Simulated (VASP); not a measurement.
Input of a VASP 6.6.1 run:

POSCAR

```
WSeS                                    
1.0
    3.1826724616     -0.0000000000      0.0000000000
   -1.5913362308      2.7562752053      0.0000000000
    0.0000000000      0.0000000000     19.2000000000
  S               W               Se            
     1     1     1
Direct
     0.6666669999999968    0.3333330000000032    0.4154962634302448
     0.3333330000000032    0.6666669999999968    0.4957354640461438
     0.6666669999999968    0.3333330000000032    0.5851224425236079
```

The input INCAR.step1:

```
SYSTEM = WSeS
PREC = Accurate
ENCUT = 520
EDIFF = 1E-5
ISMEAR = 0
SIGMA = 0.03
LREAL = .FALSE.
LASPH = .TRUE.
NELM = 80
ALGO = Normal
ISIF = 2
LWAVE = .TRUE.
LDIPOL = .TRUE.
IDIPOL = 3
DIPOL = 0.5 0.5 0.499
GGA = PE
KPAR = 4
```

The input INCAR.step2:

```
SYSTEM = WSeS
PREC = Accurate
ENCUT = 520
EDIFF = 1E-6
ISMEAR = 0
SIGMA = 0.03
LREAL = .FALSE.
LASPH = .TRUE.
NELM = 80
ALGO = Normal
ISIF = 2
LWAVE = .FALSE.
LCHARG = .TRUE.
LDIPOL = .TRUE.
IDIPOL = 3
DIPOL = 0.5 0.5 0.499
GGA = PE
LHFCALC = .TRUE.
AEXX = 0.25
PRECFOCK = Fast
LVHAR = .TRUE.
LVACPOTAV = .TRUE.
ISTART = 1
KPAR = 4
```

Contents of KPOINTS:

```
Automatic mesh
0
G
  6 6 1
  0 0 0
```

Potentials or basis: VASP PAW PBE potentials, release 64 (S, W_sv, Se).

Command:

```bash
$ cat potpaw_PBE.64/S/POTCAR potpaw_PBE.64/W_sv/POTCAR potpaw_PBE.64/Se/POTCAR > POTCAR
$ cp INCAR.step1 INCAR
$ mpirun -np 4 vasp_std > vasp.out
$ cp INCAR.step2 INCAR
$ mpirun -np 4 vasp_std > vasp.out
```

Problem. Estimate the ionisation potential of the upper face.

Solution. 5.75 eV.

Problem. Predict the largest force.

Solution. 0.179 eV/Å.

Problem. Estimate the band gap on the k mesh.

Solution. 3.06 eV, indirect (least direct gap 3.16 eV).

Forces on the atoms (eV/Å):
```
S    0.000  0.000  0.079
W    0.000  0.000  0.100
Se   0.000  0.000 -0.179
```

Caveat: the PAW data sets were made with another functional, which shifts forces and pressure a little; spin-orbit coupling is left out, which moves the levels of the heavy elements.

Run time: the VASP run behind this took 2.6 min on 4 MPI ranks of Intel Xeon Platinum 8259CL (Skylake/Cascade Lake). The host was shared with other jobs.
